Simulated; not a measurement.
**Charge transition levels of Mo started on a Na site in rocksalt NaF**

Supercell of 64 atoms (a = 9.260 Å, b = 9.260 Å, c = 9.260 Å, α = 90.00°, β = 90.00°, γ = 90.00°), the single k point (¼, ¼, ¼) without its symmetry partners, the program with PAW and plane waves, without spin–orbit coupling. Each charge state was relaxed with PBEsol; other functionals are single points on PBEsol atoms; where several starts ran, each row takes the lowest. The valence top and gap of the host come from its small cell on a dense mesh, with the band extrema sought between the mesh points, lined up by the mean potential. Energies hold the monopole and alignment terms (assumed dielectric constant 5.1) and put the Fermi level at the host's valence top.

PBEsol (host gap 6.20 eV):

```tsv
charge	energy less that of q = +2 (eV)	moment (μB)	nearest atoms to the placed atom or the middle of the vacant sites (Å)
+2	0.000	3.0	F 2.06, F 2.06, F 2.06, F 2.06, F 2.06, F 2.06
+1*	4.553	2.0	F 2.12, F 2.12, F 2.21, F 2.21, F 2.21, F 2.21
0*	10.571	1.0	F 2.28, F 2.28, F 2.28, F 2.29, F 2.29, F 2.29
−1*	17.438	2.0	F 2.31, F 2.31, F 2.31, F 2.31, F 2.33, F 2.33
```

Task: Where do the PBEsol transition levels lie? A level (q/q′) is [E(q′) − E(q)]/(q − q′).

Result: Among the charges computed, from the valence top: (+2/+1) at 4.55 eV (with a starred state); (+1/0) at 6.02 eV (with a starred state); (0/−1) at 6.87 eV (with a starred state), above the gap.

HSE06 (host gap 8.50 eV):

```csv
charge,energy less that of q = +2 (eV),moment (μB),nearest atoms to the placed atom or the middle of the vacant sites (Å)
+2,0.000,3.0,"F 2.06, F 2.06, F 2.06, F 2.06, F 2.06, F 2.06"
+1,5.999,2.0,"F 2.12, F 2.12, F 2.21, F 2.21, F 2.21, F 2.21"
0,13.830,1.0,"F 2.28, F 2.28, F 2.28, F 2.29, F 2.29, F 2.29"
```

Task: Where do the HSE06 transition levels lie? A level (q/q′) is [E(q′) − E(q)]/(q − q′).

Result: Among the charges computed, from the valence top: (+2/+1) at 6.00 eV; (+1/0) at 7.83 eV.

Task: By HSE06 the formation energies against the elements at the valence top are -6.20 eV (q = +2), -0.21 eV (q = +1), 7.63 eV (q = 0). Which of these states is stable with the Fermi level 2.12 eV above the valence top?

Result: E(q) + q·E_F gives -1.96 eV (q = +2), 1.91 eV (q = +1), 7.63 eV (q = 0), so q = +2 (charges beyond the list could lie lower).

* the charge sits partly or wholly in a band of the host, so this cell can't place a level with this state, and a match or miss with it says little.

A level within a few tenths of an eV of an edge may be shallow, or near the edge only because that functional's gap is too small. A cell of this size at one k point can't place a shallow carrier.

Semilocal functionals tend to spread a hole or an electron that a hybrid traps, and a hybrid on PBEsol atoms lacks the distortion that traps it.

Each state relaxed from few starts and may have missed a lower structure; the structure can change with the charge, also beyond the atoms listed.

The alignment term reaches 0.42 eV here, and the levels are uncertain by a good part of that.

By PBEsol the host's top filled band at this k point lies 0.04 eV below the valence top and its lowest empty band 0.55 eV above the conduction edge. A charge in those bands shifts the levels by as much, and the point-charge term doesn't apply to it.

A level outside the gap means that one of its two charge states isn't stable for a Fermi level in the gap, in this cell.

Wall time of the runs: PBEsol single point (6 runs), 0.2 to 20 s each on 2 to 8 threads, plus one NVIDIA GB300 GPU for one of the runs; PBEsol relaxation (4 runs, 64 atoms), 6.5 to 42 s each on one NVIDIA GB200 or GB300 GPU, with 8 threads; HSE06 single point (9 runs), 4.3 s to 4 min each on 2 to 8 threads, plus one NVIDIA GB200 or GB300 GPU for 4 of the runs. They ran on 2 to 8 threads of Arm Neoverse V2 (where recorded), plus one NVIDIA GB200 or GB300 GPU for 9 of the runs. This isn't a like-for-like benchmark. Some machines were shared with other jobs. The program was a development build.
